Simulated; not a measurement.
All numbers below come from DFT PBE, scalar-relativistic, plane waves, PAW. All cells share a 420 eV cutoff and Γ-centred k meshes spaced at most about 0.3 Å⁻¹ (about 0.25 or finer for metals, 2π included). Cells run with spin keep no moment; the others have no spin polarisation.

Each guess is relaxed in cell and atoms at zero pressure, on a coarse mesh first where it starts far from rest and then on a converged one. The steps can't lower the symmetry of the start, but it can rise. Energies are static (0 K, no zero-point motion).

Two unrelaxed guesses for MoW2:

A.

```yaml
crystal:
  lattice:
    - [0.00000, 3.79614, 3.79614]
    - [3.79614, 0.00000, 3.79614]
    - [3.79614, 3.79614, 0.00000]
  atoms:
    - { symbol: Mo, position: [0.25000, 0.25000, 0.25000] }
    - { symbol: Mo, position: [0.00000, 0.00000, 0.00000] }
    - { symbol: W, position: [0.62500, 0.12500, 0.62500] }
    - { symbol: W, position: [0.62500, 0.62500, 0.12500] }
    - { symbol: W, position: [0.12500, 0.62500, 0.62500] }
    - { symbol: W, position: [0.62500, 0.62500, 0.62500] }
```

B.

```yaml
crystal:
  lattice:
    - [4.63029, 0.00000, 0.00000]
    - [-2.31515, 4.00995, 0.00000]
    - [0.00000, 0.00000, 2.83546]
  atoms:
    - { symbol: Mo, position: [0.00000, 0.00000, 0.50000] }
    - { symbol: W, position: [0.33333, 0.66667, 0.83333] }
    - { symbol: W, position: [0.66667, 0.33333, 0.16667] }
```

Question: Which guess leads to the lower structure, and by how much?

Answer: B ends lower, by 0.43 eV/atom. A: Fd-3m at 18.2 Å³/atom → Fd-3m (cubic Laves (C15) type) at 16.9 Å³/atom; B: P-3m1 at 17.5 Å³/atom → P-3m1 at 16.0 Å³/atom. Counting all near atoms (those within 1.25 times the shortest distance at each site; a plus sign parts nearer from farther groups), the end of A has Mo 16, W 6+6 and the end of B has Mo 8+6, W 8+6. End of A. Conventional cell: a = 7.400 Å. Mo has 12 W at 3.07 Å and 4 Mo at 3.20 Å; W has 6 W at 2.62 Å and 6 Mo at 3.07 Å. End of B. Conventional cell: a = 4.491 Å, c = 2.751 Å. Around Mo lie 6 W at 2.75 Å, 2 Mo at 2.75 Å and 6 W at 3.18 Å; W is surrounded by 3 Mo at 2.75 Å, 5 W at 2.75 Å, 3 W at 3.17 Å and 3 Mo at 3.18 Å.

Ends held by symmetry can be saddle points. Neither end is the lowest form computed: that has the MoSi2 (C11b) type, space group I4/mmm (No. 139) and lies 3 meV/atom below the better end. These runs have no spin–orbit coupling, which can matter for W.

Some types were kept out of the candidates beforehand, so the set may lack a known form.
